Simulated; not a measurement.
Relaxation path: PtSeO (1T layer)

DFT, PBE, PAW with the program's default frozen-core files, scalar-relativistic; a Γ-centred 15×15×1 k mesh, Fermi–Dirac smearing of 0.03 eV, no spin polarisation. The run relaxes the plane's vectors and the atoms.

Command: `dft run input.yaml --threads 1 --pin off --max-ram 3584MiB --backend cpu --events-out ev --progress --plain --runs-dir out` It took 120 s on 1 thread of Arm Neoverse V2 (shared host), peak memory 0.57 GiB.

```yaml
crystal:
  lattice:
    - [3.4816, 0.0, 0.0]
    - [-1.7408, 3.0151540458, 0.0]
    - [0.0, 0.0, 22.0]
  atoms:
    - { symbol: Pt, position: [0.0, 0.0, 0.5] }
    - { symbol: O, position: [0.3333333333, 0.6666666667, 0.5698181818] }
    - { symbol: Se, position: [0.6666666667, 0.3333333333, 0.4301818182] }
  periodic: [true, true, false]
kpoints:
  mp_grid: { grid: [15, 15, 1] }
scf:
  occupations: { method: fermi_dirac, width: 0.03 }
hamiltonian:
  xc: pbe
  pseudopotentials: { kind: paw }
output:
  forces: true
  stress: true
  write_density: true
  write_potential: true
  elf: true
  volumetric_format: npy
relax:
  f_tol: 0.01
  max_steps: 60
  cell: {}
```

The program lengthens the vector along the normal, which doesn't repeat.

Each step lists its free energy a cell above the last geometry, the cell vectors (Å), and Cartesian positions (Å) with forces (eV/Å).

The first step:

```
step 1  dF = 1631.20 meV
  cell 3.4816 0.0000 0.0000  -1.7408 3.0152 0.0000  0.0000 0.0000 29.9440
  Pt 0.0000 0.0000 11.0000   0.0000 0.0000 1.5952
  O 0.0000 2.0101 12.5360   0.0000 0.0000 -3.8065
  Se 1.7408 1.0051 9.4640   0.0000 0.0000 2.2113
```

Spin–orbit coupling is left out, which matters for the heavy atoms. Where bands touch without spin–orbit coupling, it can open a gap.

Question: Where does the relaxation end, and by which steps?

Answer: After 6 geometries, with a shortest distance of 2.220 Å. The further steps:
```
step 2  dF = 593.66 meV
  cell 3.4661 0.0000 0.0000  -1.7330 3.0017 0.0000  0.0000 0.0000 29.9440
  Pt 0.0000 0.0000 11.0795   0.0000 0.0000 0.6949
  O 0.0000 2.0011 12.3361   0.0000 0.0000 -2.5491
  Se 1.7330 1.0006 9.5844   0.0000 0.0000 1.8542
step 3  dF = 44.59 meV
  cell 3.4403 0.0000 0.0000  -1.7202 2.9794 0.0000  0.0000 0.0000 29.9440
  Pt 0.0000 0.0000 11.1295   0.0000 0.0000 -0.3185
  O 0.0000 1.9863 12.1418   0.0000 0.0000 -0.4641
  Se 1.7202 0.9931 9.7287   0.0000 0.0000 0.7821
step 4  dF = 4.39 meV
  cell 3.4572 0.0000 0.0000  -1.7286 2.9940 0.0000  0.0000 0.0000 29.9440
  Pt 0.0000 0.0000 11.1155   0.0000 0.0000 0.2454
  O 0.0000 1.9960 12.0700   0.0000 0.0000 0.0130
  Se 1.7286 0.9980 9.8145   0.0000 0.0000 -0.2583
step 5  dF = -0.11 meV
  cell 3.4754 0.0000 0.0000  -1.7377 3.0098 0.0000  0.0000 0.0000 29.9440
  Pt 0.0000 0.0000 11.1201   0.0000 0.0000 0.0078
  O 0.0000 2.0065 12.0670   0.0000 0.0000 -0.0101
  Se 1.7377 1.0033 9.8128   0.0000 0.0000 0.0022
step 6  dF = 0.00 meV
  cell 3.4816 0.0000 0.0000  -1.7408 3.0151 0.0000  0.0000 0.0000 29.9440
  Pt 0.0000 0.0000 11.1198   0.0000 0.0000 0.0067
  O 0.0000 2.0101 12.0628   0.0000 0.0000 -0.0057
  Se 1.7408 1.0050 9.8173   0.0000 0.0000 -0.0009
step 7  dF = 0.00 meV  (same geometry on a basis chosen anew; earlier energies don't compare to the last digit)
  cell 3.4816 0.0000 0.0000  -1.7408 3.0151 0.0000  0.0000 0.0000 29.9440
  Pt 0.0000 0.0000 11.1198   0.0000 0.0000 0.0066
  O 0.0000 2.0101 12.0628   0.0000 0.0000 -0.0058
  Se 1.7408 1.0050 9.8173   0.0000 0.0000 -0.0009
```
